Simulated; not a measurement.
## Structures of Te2Br3: which is lowest?

Plane-wave DFT with scalar-relativistic PAW potentials, cutoff 420 eV, Γ-centred meshes chosen by cell and gap, Gaussian smearing with energies taken to zero width. Every cell was relaxed (cell and atoms) in a run of its own, within the symmetry of its start. Functional: PBE.

Relaxed structures (starts from databases or built by putting these elements on another compound's sites):
A. R-3m, 5 atoms in the computed cell, a = 8.409 Å, c = 8.897 Å; sites (symmetry × multiplicity) Te 3m × 6, Br .2/m × 9; start: built
B. P-3m1, 5 atoms in the computed cell, a = 4.874 Å, c = 9.002 Å; sites (symmetry × multiplicity) Te 3m. × 2, Br -3m. × 1 + 3m. × 2; start: built

**Question.** Rank them by energy. Could pressure change the order?

**Answer.**
```tsv
structure	group	E − E(lowest) (meV/atom)	V (Å³/atom)	gap on mesh (eV)
A	R-3m	0.0	36.33	0.00
B	P-3m1	251	37.05	0.00
```

A is lowest, 251 meV/atom under B. The lowest is also the densest of these, so pressure wouldn't bring one of the others in at first order. Other structures may lie lower than all of these, and vibrations aren't counted.

Spin-orbit coupling is left out, which matters for the bands of heavy elements. Spin polarisation was left out, and a magnetic state may lie lower.

Cost: of two timed runs behind this (PBE cell relaxation; inputs of 5 atoms), the shorter took 35 s of wall time and the longer 42 s, on one thread of Intel Xeon 6975P-C (Granite Rapids). Launch command: `dft run input.yaml --threads 1 --pin off --max-ram 2560MiB --backend cpu --events-out ev --progress --plain --runs-dir out`. The hosts were shared, and the program was a development build.
